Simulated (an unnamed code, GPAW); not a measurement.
YP: PBE in single-zeta orbitals, run from Python

These are simulated results from GPAW 26.7.0, not measurements. The cell was built from a prototype and was relaxed with r2SCAN in plane waves (unnamed code). Not every such cell is a known phase. All runs are without spin polarisation.

It is cubic, Pm-3m (No. 221); a = 3.476 Å in the conventional setting, 21.00 Å³ an atom. Y has 8 P at 3.01 Å; P has 8 Y at 3.01 Å.

The basis is minimal: single zeta, one radial function for each shell that the log's basis lists. It describes the filled bands fairly and the empty ones poorly.

Input script:

```python
import json
from ase import Atoms
from gpaw import GPAW, PW, FermiDirac

atoms = Atoms(['Y', 'P'],
              cell=[[3.476062, 0.0, 0.0], [0.0, 3.476062, -0.0], [0.0, -0.0, 3.476062]],
              scaled_positions=[[-0.0, 0.0, 0.0], [0.5, 0.5, 0.5]],
              pbc=True)
calc = GPAW(mode='lcao', basis='sz(dzp)', h=0.2, xc='PBE', kpts={'size': (6, 6, 6), 'gamma': True},
            occupations=FermiDirac(0.02), maxiter=100, legacy_gpaw=True, txt='gpaw.txt')
atoms.calc = calc
res = {'energy': atoms.get_potential_energy(force_consistent=True)}
res['electrons'] = calc.get_number_of_electrons()
res['k'] = calc.get_ibz_k_points().tolist()
res['levels'] = [calc.get_eigenvalues(kpt=i).tolist() for i in range(len(res['k']))]
points = [[0.0, 0.0, 0.0], [0.0, 0.5, 0.0], [0.5, 0.5, 0.0], [0.5, 0.5, 0.5], [0.0, 0.375, 0.375], [0.0, 0.0, 0.25]]
bands = calc.fixed_density(kpts=points, symmetry='off', txt='bands.txt')
res['points'] = [bands.get_eigenvalues(kpt=i).tolist() for i in range(len(points))]
json.dump(res, open('results.json', 'w'))
print('free energy (eV):', round(res['energy'], 5))
```

Command: `python run.py`.

The log gpaw.txt, trimmed of paths, versions and times, then the last line on the terminal. An iter line gives the energy in eV and the logarithms of the changes of orbitals (plane waves alone) and density (c: converged):

```
___ ___ ___ _ _ _
 |   |   |_  | | | |

 | | | | | . | | | |

 |__ |  _|___|_____|  26.7.0
 |___|_|

Input parameters:
  basis: sz(dzp)
  h: 0.2
  kpts: {gamma: True,
         size: (6, 6, 6)}
  maxiter: 100
  mode: lcao
  occupations: {fixmagmom: False,
                name: fermi-dirac,
                width: 0.02}
  xc: PBE

System changes: positions, numbers, cell, pbc, initial_charges, initial_magmoms

Initialize ...

species:
  Y:
    name:    Yttrium
    Z:       39.0
    valence: 11
    core:    28
    charge:  0.0  # [|e|]
    compensation charges:
      type: gauss
      rc: 0.40  # [Å]
      lmax: 2
    cutoffs:
      filter: 2.39  # [Å]
      core: 1.70  # [Å]
    projectors
    | kind |    occ | energy [eV] | rcut [Å] |

    |------|--------|-------------|----------|

    |   4s |  2.000 |     -47.973 |    1.328 |

    |   5s |  2.000 |      -4.101 |    1.328 |

    |   4p |  6.000 |     -27.921 |    1.318 |

    |   5p |  0.000 |      -1.441 |    1.318 |

    |   4d |  1.000 |      -2.517 |    1.286 |

    |    d |        |      24.695 |    1.286 |

    LCAO basis set for Y:
      Name: sz(dzp)
      Number of radial functions: 5
      Number of spherical harmonics: 13
        l=0, rc=4.0469 Bohr: 4s-sz confined orbital
        l=0, rc=10.5938 Bohr: 5s-sz confined orbital
        l=1, rc=4.7344 Bohr: 4p-sz confined orbital
        l=1, rc=13.8750 Bohr: 5p-sz confined orbital
        l=2, rc=8.9531 Bohr: 4d-sz confined orbital
      Number of RI-basis functions 0

  P:
    name:    Phosphorus
    Z:       15.0
    valence: 5
    core:    10
    charge:  0.0  # [|e|]
    compensation charges:
      type: gauss
      rc: 0.30  # [Å]
      lmax: 2
    cutoffs:
      filter: 1.69  # [Å]
      core: 1.81  # [Å]
    projectors
    | kind |    occ | energy [eV] | rcut [Å] |

    |------|--------|-------------|----------|

    |   3s |  2.000 |     -13.968 |    0.953 |

    |   3p |  3.000 |      -5.506 |    0.953 |

    |    s |        |      13.244 |    0.953 |

    |    p |        |      21.705 |    0.953 |

    |    d |        |       0.000 |    0.953 |

    LCAO basis set for P:
      Name: sz(dzp)
      Number of radial functions: 2
      Number of spherical harmonics: 4
        l=0, rc=6.0938 Bohr: 3s-sz confined orbital
        l=1, rc=7.7031 Bohr: 3p-sz confined orbital
      Number of RI-basis functions 0

Reference energy: -101394.297591  # eV

Spin-paired calculation

Convergence criteria:
 Maximum [total energy] change in last 3 cyles: 0.0005 eV / valence electron
 Maximum integral of absolute [dens]ity change: 0.0001 electrons / valence electron
 Maximum integral of absolute [eigenst]ate change: 4e-08 eV^2 / valence electron
 Maximum number of scf [iter]ations: 100
 (Square brackets indicate name in SCF output, whereas a 'c' in
 the SCF output indicates the quantity has converged.)

Symmetries present (total): 48

  ( 1  0  0)  ( 1  0  0)  ( 1  0  0)  ( 1  0  0)  ( 1  0  0)  ( 1  0  0)
  ( 0  1  0)  ( 0  1  0)  ( 0  0  1)  ( 0  0  1)  ( 0  0 -1)  ( 0  0 -1)
  ( 0  0  1)  ( 0  0 -1)  ( 0  1  0)  ( 0 -1  0)  ( 0  1  0)  ( 0 -1  0)

  ( 1  0  0)  ( 1  0  0)  ( 0  1  0)  ( 0  1  0)  ( 0  1  0)  ( 0  1  0)
  ( 0 -1  0)  ( 0 -1  0)  ( 1  0  0)  ( 1  0  0)  ( 0  0  1)  ( 0  0  1)
  ( 0  0  1)  ( 0  0 -1)  ( 0  0  1)  ( 0  0 -1)  ( 1  0  0)  (-1  0  0)

  ( 0  1  0)  ( 0  1  0)  ( 0  1  0)  ( 0  1  0)  ( 0  0  1)  ( 0  0  1)
  ( 0  0 -1)  ( 0  0 -1)  (-1  0  0)  (-1  0  0)  ( 1  0  0)  ( 1  0  0)
  ( 1  0  0)  (-1  0  0)  ( 0  0  1)  ( 0  0 -1)  ( 0  1  0)  ( 0 -1  0)

  ( 0  0  1)  ( 0  0  1)  ( 0  0  1)  ( 0  0  1)  ( 0  0  1)  ( 0  0  1)
  ( 0  1  0)  ( 0  1  0)  ( 0 -1  0)  ( 0 -1  0)  (-1  0  0)  (-1  0  0)
  ( 1  0  0)  (-1  0  0)  ( 1  0  0)  (-1  0  0)  ( 0  1  0)  ( 0 -1  0)

  ( 0  0 -1)  ( 0  0 -1)  ( 0  0 -1)  ( 0  0 -1)  ( 0  0 -1)  ( 0  0 -1)
  ( 1  0  0)  ( 1  0  0)  ( 0  1  0)  ( 0  1  0)  ( 0 -1  0)  ( 0 -1  0)
  ( 0  1  0)  ( 0 -1  0)  ( 1  0  0)  (-1  0  0)  ( 1  0  0)  (-1  0  0)

  ( 0  0 -1)  ( 0  0 -1)  ( 0 -1  0)  ( 0 -1  0)  ( 0 -1  0)  ( 0 -1  0)
  (-1  0  0)  (-1  0  0)  ( 1  0  0)  ( 1  0  0)  ( 0  0  1)  ( 0  0  1)
  ( 0  1  0)  ( 0 -1  0)  ( 0  0  1)  ( 0  0 -1)  ( 1  0  0)  (-1  0  0)

  ( 0 -1  0)  ( 0 -1  0)  ( 0 -1  0)  ( 0 -1  0)  (-1  0  0)  (-1  0  0)
  ( 0  0 -1)  ( 0  0 -1)  (-1  0  0)  (-1  0  0)  ( 0  1  0)  ( 0  1  0)
  ( 1  0  0)  (-1  0  0)  ( 0  0  1)  ( 0  0 -1)  ( 0  0  1)  ( 0  0 -1)

  (-1  0  0)  (-1  0  0)  (-1  0  0)  (-1  0  0)  (-1  0  0)  (-1  0  0)
  ( 0  0  1)  ( 0  0  1)  ( 0  0 -1)  ( 0  0 -1)  ( 0 -1  0)  ( 0 -1  0)
  ( 0  1  0)  ( 0 -1  0)  ( 0  1  0)  ( 0 -1  0)  ( 0  0  1)  ( 0  0 -1)

216 k-points: 6 x 6 x 6 Monkhorst-Pack grid + [1/12,1/12,1/12]
20 k-points in the irreducible part of the Brillouin zone
       k-points in crystal coordinates                weights
   0:     0.00000000    0.00000000    0.00000000          1/216
   1:     0.16666667    0.00000000    0.00000000          6/216
   2:     0.16666667    0.16666667    0.00000000         12/216
   3:     0.16666667    0.16666667    0.16666667          8/216
   4:     0.33333333    0.00000000    0.00000000          6/216
   5:     0.33333333    0.16666667    0.00000000         24/216
   6:     0.33333333    0.16666667    0.16666667         24/216
   7:     0.33333333    0.33333333    0.00000000         12/216
   8:     0.33333333    0.33333333    0.16666667         24/216
   9:     0.33333333    0.33333333    0.33333333          8/216
          ...
  19:     0.50000000    0.50000000    0.50000000          1/216

Wave functions: LCAO
  Diagonalizer: Serial LAPACK
  Atomic Correction: dense with blas
  Data-type: complex

Occupation numbers: Fermi-Dirac:
  width: 0.0200  # eV

Eigensolver
   LCAO using direct dense diagonalizer

Densities:
  Coarse grid: 16*16*16 grid
  Fine grid: 32*32*32 grid
  Total Charge: 0.000000

Density mixing:
  Method: separate
  Backend: msr1
  Linear mixing parameter: 0.05
  old densities: 10
  Width of damping distribution: 1.1
  Damping of long wavelength oscillations: 20

Hamiltonian:
  XC and Coulomb potentials evaluated on a 32*32*32 grid
  Using the PBE Exchange-Correlation functional
  Interpolation: tri-quintic (5. degree polynomial)
  Poisson solver: FastPoissonSolver using
    Stencil: 6*3+1=19 point O(h^6) finite-difference Laplacian
    FFT axes: [np.int64(0), np.int64(1), np.int64(2)]
    FST axes: []

XC parameters: PBE with 2 nearest neighbor stencil

Total number of cores used: 1

Number of atoms: 2
Number of atomic orbitals: 17
Number of bands in calculation: 14
Number of valence electrons: 16
Bands to converge: occupied

... initialized

Initializing position-dependent things.

Density initialized from atomic densities
   .--------.
  /|        |

 * |        |

 | |  P     |

 | .--------.
 |/        /
 Y--------*
Positions:
   0 Y      0.000000    0.000000    0.000000    ( 0.0000,  0.0000,  0.0000)
   1 P      1.738031    1.738031    1.738031    ( 0.0000,  0.0000,  0.0000)

Unit cell:
           periodic     x           y           z      points  spacing
  1. axis:    yes    3.476062    0.000000    0.000000    16     0.2173
  2. axis:    yes    0.000000    3.476062   -0.000000    16     0.2173
  3. axis:    yes    0.000000   -0.000000    3.476062    16     0.2173

  Lengths:   3.476062   3.476062   3.476062
  Angles:   90.000000  90.000000  90.000000

Effective grid spacing dv^(1/3) = 0.2173

iter:   1   -11.881844        c
iter:   2   -11.795868        c -1.17
iter:   3   -11.564620        c -1.22
iter:   4   -11.560549        c -1.79
iter:   5   -11.561098c       c -1.98
iter:   6   -11.561105c       c -2.96
iter:   7   -11.561087c       c -3.39
iter:   8   -11.561087c       c -4.64c

Converged after 8 iterations.

Energy contributions relative to reference atoms: (reference = -101394.297591)

Kinetic:         +8.655389
Potential:       -7.274793
External:        +0.000000
XC:             -12.960094
Entropy (-ST):   -0.000738
Local:           +0.018781
SIC:             +0.000000
--------------------------
Free energy:    -11.561455
Extrapolated:   -11.561087

Showing only first 2 kpts
 Kpt  Band  Eigenvalues  Occupancy
  0     6      7.81231    2.00000
  0     7      8.73605    0.09000
  0     8      8.73605    0.09000
  0     9      8.73605    0.09000

  1     6      8.01517    2.00000
  1     7      8.37839    2.00000
  1     8      8.37839    2.00000
  1     9      9.67946    0.00000

Fermi level: 8.67495

No gap
No difference between direct/indirect transitions

free energy (eV): -11.56146
```

The gap in the log is over the mesh alone; results.json adds the listed points. PBE in single-zeta orbitals gives no gap (an overlap of 0.56 eV at the points read). On the same cell, plane-wave PBE (unnamed code, 8×8×8 k points and the special points) gives no gap (an overlap of 0.57 eV at the points read) and r2SCAN no gap (an overlap of 0.33 eV at the points read); on shared hosts these took about 1.5 and 4.1 core-seconds on the 2-atom cell.
